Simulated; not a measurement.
## YZnF$_{6}$ in the program, relaxation

Input:

```yaml
crystal:
  lattice:
    - [2.558972, 4.432267, 0.0]
    - [-2.558972, 4.432267, 0.0]
    - [0.0, -2.954842, 4.633331]
  atoms:
    - { symbol: "Y", position: [0.5, 0.5, 0.5] }
    - { symbol: F, position: [0.239, 0.619, 0.76] }
    - { symbol: F, position: [0.902, 0.239, 0.76] }
    - { symbol: F, position: [0.619, 0.902, 0.76] }
    - { symbol: F, position: [0.761, 0.381, 0.24] }
    - { symbol: F, position: [0.098, 0.761, 0.24] }
    - { symbol: F, position: [0.381, 0.098, 0.24] }
    - { symbol: Zn, position: [0.0, 0.0, 0.0] }
  symmetry: { tolerance: 0.0003 }
kpoints:
  mp_grid: { grid: [4, 4, 4], shift: [0, 0, 0] }
magnetization:
  spin_polarized: false
scf:
  occupations: { method: fermi_dirac }
  lower_state_search: "off"
hamiltonian:
  pseudopotentials: { kind: paw }
  xc: pbe
basis:
  ecutwfc: 420
  fft_grid_basis: typed
relax:
  max_steps: 40
  cell: { p_target: 0.0 }
  f_tol: 0.03
output:
  forces: true
  stress: true
  eigenvalues: true
  bader: true
  populations: true
  elf: true
  write_potential: true
  volumetric_format: npy
  dos:
    e_range: [-12, 8]
    de: 0.05
    projected: { site_lists: { F: [F], "Y": ["Y"], Zn: [Zn] } }
checkpoint:
  read: saved_state
```

Launch command:

```bash
dft run input.yaml --threads 2 --pin off --max-ram 3584MiB --backend cpu --events-out ev --progress --plain --runs-dir out
```

Origin of the cell: a known structure type with other elements, at an estimated volume, so it need not be a known compound.

The smearing width isn't typed, so it takes its default of 0.1 eV.

The saved state is a converged single point of the same cell.

Steps («new basis» is an SCF on plane waves selected anew at the same cell):

| step | ΔF (meV/atom) | max force component (eV/Å) | P (GPa) | volume (Å³) | SCF iterations | step was |
| --- | --- | --- | --- | --- | --- | --- |
| 1 | 0.0 | 0.974 | 12.70 | 105.10 | 8 | accepted |
| 2 | -55.4 | 0.122 | 0.44 | 117.34 | 9 | accepted |
| 3 | -56.1 | 0.074 | 0.43 | 117.07 | 7 | accepted |
| 4 | -56.6 | 0.015 | 0.09 | 116.87 | 8 | accepted |
| 5 | -56.8 | 0.004 | -0.01 | 116.62 | 8 | accepted |
| 6 | -68.7 | 0.004 | 1.48 | 116.62 | 10 | new basis |
| 7 | -69.8 | 0.006 | 0.68 | 120.45 | 8 | accepted |
| 8 | -67.3 | 0.013 | -0.13 | 125.72 | 8 | accepted |
| 9 | -66.8 | 0.013 | -0.07 | 126.32 | 9 | accepted |
| 10 | -66.7 | 0.001 | -0.01 | 126.40 | 8 | accepted |
| 11 | -75.2 | 0.001 | 0.28 | 126.40 | 10 | new basis |
| 12 | -74.3 | 0.013 | 0.01 | 129.58 | 8 | accepted |
| 13 | -73.9 | 0.013 | -0.01 | 130.30 | 9 | accepted |
| 14 | -76.3 | 0.012 | 0.08 | 130.30 | 10 | new basis |
| 15 | -76.0 | 0.001 | 0.05 | 131.36 | 8 | accepted |
| 16 | -75.5 | 0.002 | -0.02 | 132.46 | 9 | accepted |
| 17 | -76.7 | 0.002 | 0.02 | 132.46 | 9 | new basis |
| 18 | -76.5 | 0.001 | 0.01 | 133.02 | 9 | accepted |
| 19 | -76.2 | 0.003 | -0.02 | 133.66 | 10 | accepted |
| 20 | -76.7 | 0.003 | 0.00 | 133.66 | 8 | new basis |

Step 1, with forces in eV/Å:

```xyz
8
Lattice="2.559 4.432 0.000 -2.559 4.432 0.000 0.000 -2.955 4.633" Properties=species:S:1:pos:R:3:forces:R:3 pbc="T T T" step=1
Y     0.000    2.955    2.317    0.000    0.000    0.000
F    -0.972    1.557    3.521   -0.498   -0.837    0.583
F     1.697    2.812    3.521    0.974   -0.013    0.583
F    -0.724    4.496    3.521   -0.475    0.850    0.583
F     0.972    4.352    1.112    0.498    0.837   -0.583
F    -1.697    3.098    1.112   -0.974    0.013   -0.583
F     0.724    1.414    1.112    0.475   -0.850   -0.583
Zn    0.000    0.000    0.000    0.000    0.000    0.000
```

Step 2, with forces in eV/Å:

```xyz
8
Lattice="2.654 4.596 0.000 -2.654 4.596 0.000 0.000 -3.064 4.810" Properties=species:S:1:pos:R:3:forces:R:3 pbc="T T T" step=2
Y     0.000    3.064    2.405    0.000    0.000    0.000
F    -1.072    1.642    3.674    0.122    0.011   -0.116
F     1.767    2.847    3.674   -0.070    0.100   -0.116
F    -0.695    4.703    3.674   -0.052   -0.111   -0.116
F     1.072    4.486    1.136   -0.122   -0.011    0.116
F    -1.767    3.282    1.136    0.070   -0.100    0.116
F     0.695    1.425    1.136    0.052    0.111    0.116
Zn    0.000    0.000    0.000    0.000    0.000    0.000
```

Step 3, with forces in eV/Å:

```xyz
8
Lattice="2.651 4.592 0.000 -2.651 4.592 0.000 0.000 -3.061 4.809" Properties=species:S:1:pos:R:3:forces:R:3 pbc="T T T" step=3
Y     0.000    3.061    2.404    0.000    0.000    0.000
F    -1.067    1.633    3.666    0.074   -0.006   -0.055
F     1.770    2.851    3.666   -0.032    0.067   -0.055
F    -0.703    4.699    3.666   -0.042   -0.062   -0.055
F     1.067    4.489    1.142   -0.074    0.006    0.055
F    -1.770    3.271    1.142    0.032   -0.067    0.055
F     0.703    1.423    1.142    0.042    0.062    0.055
Zn    0.000    0.000    0.000    0.000    0.000    0.000
```

Step 4, with forces in eV/Å:

```xyz
8
Lattice="2.646 4.582 0.000 -2.646 4.582 0.000 0.000 -3.055 4.820" Properties=species:S:1:pos:R:3:forces:R:3 pbc="T T T" step=4
Y     0.000    3.055    2.410    0.000    0.000    0.000
F    -1.054    1.617    3.670   -0.005   -0.015    0.009
F     1.773    2.861    3.670    0.015    0.003    0.009
F    -0.718    4.687    3.670   -0.011    0.012    0.009
F     1.054    4.493    1.150    0.005    0.015   -0.009
F    -1.773    3.249    1.150   -0.015   -0.003   -0.009
F     0.718    1.423    1.150    0.011   -0.012   -0.009
Zn    0.000    0.000    0.000    0.000    0.000    0.000
```

Step 6, with forces in eV/Å:

```xyz
8
Lattice="2.642 4.576 0.000 -2.642 4.576 0.000 0.000 -3.051 4.822" Properties=species:S:1:pos:R:3:forces:R:3 pbc="T T T" step=6
Y     0.000    3.051    2.411    0.000    0.000    0.000
F    -1.051    1.607    3.671    0.004    0.001    0.000
F     1.776    2.863    3.671   -0.003    0.003    0.000
F    -0.726    4.683    3.671   -0.001   -0.004    0.000
F     1.051    4.495    1.151   -0.004   -0.001    0.000
F    -1.776    3.239    1.151    0.003   -0.003    0.000
F     0.726    1.419    1.151    0.001    0.004    0.000
Zn    0.000    0.000    0.000    0.000    0.000    0.000
```

Step 7, with forces in eV/Å:

```xyz
8
Lattice="2.674 4.632 0.000 -2.674 4.632 0.000 0.000 -3.088 4.861" Properties=species:S:1:pos:R:3:forces:R:3 pbc="T T T" step=7
Y     0.000    3.088    2.431    0.000    0.000    0.000
F    -1.085    1.678    3.704    0.000    0.006   -0.003
F     1.764    2.854    3.704   -0.005   -0.003   -0.003
F    -0.679    4.733    3.704    0.005   -0.003   -0.003
F     1.085    4.498    1.158    0.000   -0.006    0.003
F    -1.764    3.323    1.158    0.005    0.003    0.003
F     0.679    1.444    1.158   -0.005    0.003    0.003
Zn    0.000    0.000    0.000    0.000    0.000    0.000
```

Step 8, with forces in eV/Å:

```xyz
8
Lattice="2.731 4.731 0.000 -2.731 4.731 0.000 0.000 -3.154 4.864" Properties=species:S:1:pos:R:3:forces:R:3 pbc="T T T" step=8
Y     0.000    3.154    2.432    0.000    0.000    0.000
F    -1.146    1.791    3.703   -0.004    0.012    0.011
F     1.753    2.843    3.703   -0.009   -0.010    0.011
F    -0.607    4.828    3.703    0.013   -0.003    0.011
F     1.146    4.517    1.161    0.004   -0.012   -0.011
F    -1.753    3.465    1.161    0.009    0.010   -0.011
F     0.607    1.480    1.161   -0.013    0.003   -0.011
Zn    0.000    0.000    0.000    0.000    0.000    0.000
```

Step 11, with forces in eV/Å:

```xyz
8
Lattice="2.738 4.742 0.000 -2.738 4.742 0.000 0.000 -3.161 4.869" Properties=species:S:1:pos:R:3:forces:R:3 pbc="T T T" step=11
Y     0.000    3.161    2.434    0.000    0.000    0.000
F    -1.156    1.814    3.711    0.000    0.000   -0.001
F     1.744    2.834    3.711    0.001    0.000   -0.001
F    -0.589    4.835    3.711    0.000    0.001   -0.001
F     1.156    4.508    1.158    0.000    0.000    0.001
F    -1.744    3.488    1.158   -0.001    0.000    0.001
F     0.589    1.487    1.158    0.000   -0.001    0.001
Zn    0.000    0.000    0.000    0.000    0.000    0.000
```

Step 20, with forces in eV/Å:

```xyz
8
Lattice="2.834 4.908 0.000 -2.834 4.908 0.000 0.000 -3.272 4.805" Properties=species:S:1:pos:R:3:forces:R:3 pbc="T T T" step=20
Y     0.000    3.272    2.402    0.000    0.000    0.000
F    -1.268    2.018    3.661   -0.003   -0.001   -0.001
F     1.720    2.801    3.661    0.002   -0.002   -0.001
F    -0.452    4.997    3.661    0.001    0.003   -0.001
F     1.268    4.526    1.144    0.003    0.001    0.001
F    -1.720    3.743    1.144   -0.002    0.002    0.001
F     0.452    1.547    1.144   -0.001   -0.003    0.001
Zn    0.000    0.000    0.000    0.000    0.000    0.000
```

* Free energy lowered by: 76.7 meV/atom
* Volume change: 27.17 %
* Final pressure: 0.00 GPa
* Relaxation steps listed: 20

Caveats: no moments, though an odd count or open d shells may carry them; the k mesh is coarse if the cell is a metal; the relaxation held the start's symmetry, so the end may be a saddle point.

It ran for 100 s of wall time on 2 CPU thread(s) of a shared host, from a saved density.
